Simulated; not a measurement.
Input

```yaml
crystal:
  lattice:
    - [1.4102340943, -4.2960230281, 0.0249945499]
    - [1.4102340943, 4.2960230281, 0.0249945499]
    - [-0.0595819905, 0.0, 3.285794518]
  atoms:
    - { symbol: Ga, position: [0.8676557462, 0.1323442538, 0.25] }
    - { symbol: Ga, position: [0.1323442538, 0.8676557462, 0.75] }
hamiltonian:
  xc: rpbe
  pseudopotentials:
    kind: paw
    paw:
      Ga: "pseudopotentials/Ga.paw"
basis:
  ecutwfc: 420
  fft_grid_basis: typed
kpoints:
  mp_grid: { grid: [19, 19, 16], shift: [0, 0, 0] }
magnetization:
  spin_polarized: false
scf:
  occupations: { method: fermi_dirac, width: 0.1 }
```

and its output:

```
Engine: dft, aarch64-unknown-linux-gnu
Pseudopotentials: kind: paw
Pseudopotential: Ga, paw, valence charge 13, recommended cutoff 420 eV (normal) 
Functional definition: RPBE
  parameter kappa = 0.804
  parameter beta = 0.06672455060314922
  exchange = rpbe_x(kappa = kappa, mu = beta*pi^2/3)
  correlation = pbe_c(beta = beta)
Crystal: 2 atoms, lattice volume = 39.826 Å³
Basis set: ecut = 420 eV, 785 PW (Γ)
Bands: 17, of which v1, the nominal top of the filled ones, is band 13 counted from 1 (12 counted from 0)
Symmetry: 4 space group operations
Space group: C2/c (ITA 15), of the structure as read, at distance tolerance 3.4e-5 Å
k-points: 1530 of 5776
Non-local potential: Ga, projectors of the file, l = 0: 2, l = 1: 2, l = 2: 3, l = 3: 1
PAW form: soft (Blöchl's): semilocal exchange-correlation on the pseudo side does not see the compensation charge
PAW frozen core: Ga, regenerated for the run's functional, and the local potential with it (the file was generated under x = pbe(κ = 0.804, μ = 0.2195149727645171), c = pbe(β = 0.06672455060314922))
PAW one-centre angular grid: Ga, 590 points (default); XC on 64 Gauss nodes
Initial density: superposition of atomic densities (neutral atoms: chi_scale 0, normalization atom), corrected by the library's trained network
Initial wavefunctions: pseudopotential atomic-orbital guess
Functional: x = rpbe, c = pbe(β = 0.06672455060314922)
SCF iter   1: F=—  HF=-7577.180658 eV  |F-HF|=—  |Δ(HF+E_count)|=         —  Δρ=3.94e-3  dr2=2.41e-3  ethr=1.77e-3  ⟨swp⟩=5.1  Hψ=119069  notcnv=0
SCF iter   2: F=—  HF=-7577.179451 eV  |F-HF|=—  |Δ(HF+E_count)|=   1.21e-3  Δρ=1.46e-3  dr2=7.09e-4  ethr=9.28e-6  ⟨swp⟩=2.0  Hψ=54540  notcnv=0
SCF iter   3: F=—  HF=-7577.179400 eV  |F-HF|=—  |Δ(HF+E_count)|=   5.09e-5  Δρ=1.02e-3  dr2=3.37e-4  ethr=2.73e-6  ⟨swp⟩=2.0  Hψ=42382  notcnv=0
SCF iter   4: F=—  HF=-7577.179400 eV  |F-HF|=—  |Δ(HF+E_count)|=   5.01e-7  Δρ=1.84e-4  dr2=2.27e-5  ethr=1.30e-6  ⟨swp⟩=1.7  Hψ=27951  notcnv=0
SCF iter   5: F=—  HF=-7577.179401 eV  |F-HF|=—  |Δ(HF+E_count)|=   1.62e-6  Δρ=3.70e-5  dr2=5.86e-7  ethr=8.73e-8  ⟨swp⟩=2.2  Hψ=34542  notcnv=0
SCF iter   6: F=-7577.179402 eV  HF=-7577.179402 eV  |F-HF|=1.16e-8  |Δ(HF+E_count)|=   3.17e-7  Δρ=1.31e-5  dr2=6.67e-8  ethr=3.85e-10  ⟨swp⟩=3.0  Hψ=70037  notcnv=0
SCF 1 converged in 6 iterations: F = -7577.179402 eV  dr2 = 6.67e-8
SCF converged after 6 iterations
Free energy (F): -7577.179402 eV
Harris-Foulkes:  -7577.179402 eV  (|F-HF|=1.16e-8)
Internal energy: -7577.151796 eV  (E = F + TS)
E sigma→0 (E₀):  -7577.165599 eV
Entropy (-TS):   -0.027605 eV (-13.803 meV/atom)
Fermi energy:    9.125341 eV
--- Per-component energies (eV) ---
  E_band       = -86.080601
  E_kinetic    = 228.168262
  E_local      = -3683.531089  (includes V_loc(G=0)·N_el)
  E_nonlocal   = 844.501723
  E_hartree    = 1725.128465
  E_xc         = -138.143760
  E_vxc        = -114.968711  (∫ρ·V_xc dr)
  E_paw        = -3982.888079  (= ΣΔE_a)
  E_vpaw       = -810.497155  (= ΣTr[D̂ρ^β])
  E_aug_tail   = -0.000222  (compensation charges beyond the density's cutoff)
  E_ewald      = -2570.138957
  E_core_change = -0.248139  (= ΣΔE_core)
  E_smearing   = -0.027605  (= −TS)
  E_closure    = -0.000000  (closes the sum)
  Σ components = -7577.179402   (vs F -7577.179402, Δ=0.00e0)
```

Run time: the run behind this (2 atoms in its input) took 18 s on 2 threads (processor not recorded). The program was a development build.
